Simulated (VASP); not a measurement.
AgI, 2 atoms in the cell. Symmetry: Pm-3m, No. 221, cubic system. Conventional cell: a = 3.840 Å, b = 3.840 Å, c = 3.840 Å, α = 90.00°, β = 90.00°, γ = 90.00°. Ag (site symmetry m-3m) has 8 I at 3.33 Å as nearest neighbours. I (site symmetry m-3m) has 8 Ag at 3.33 Å as nearest neighbours. The cell was built by a generator and needn't be a form met in nature.

```yaml
Program: VASP 6.6.1
Task: single point
Functional: HSE06
Potentials_or_basis: VASP PAW PBE potentials, release 64 (Ag, I)
Cutoff: 520 eV
k_mesh: 4 × 4 × 4
Occupations: fermi-dirac, width 0.02 eV
Spin: no spin polarisation
Dipole_correction: no
Exchange_at_q_=_0: truncated
Grid_for_exact_exchange_PRECFOCK: Normal
Screening_parameter: 0.2079 1/A
Further_INCAR_settings: ALGO = Normal; EDIFF = 1e-06; NBANDS = 16
```

Potentials or basis: VASP PAW PBE potentials, release 64 (Ag, I).

Run with:

```sh
$ cat potpaw_PBE.64/Ag/POTCAR potpaw_PBE.64/I/POTCAR > POTCAR
$ cp INCAR.step1 INCAR
$ mpirun -np 1 vasp_std > vasp.out
$ cp INCAR.step2 INCAR
$ mpirun -np 1 vasp_std > vasp.out
```

Hardware: 1 thread of Intel(R) Xeon(R) 6975P-C (Granite Rapids), on a shared host.

**Question.** Estimate the wall time of this run.

**Answer.** Run time: 4.5 min on 1 thread of Intel(R) Xeon(R) 6975P-C (Granite Rapids), with other jobs on the host, peak memory 0.28 GiB. Counts: scf iterations 9, k points 10.
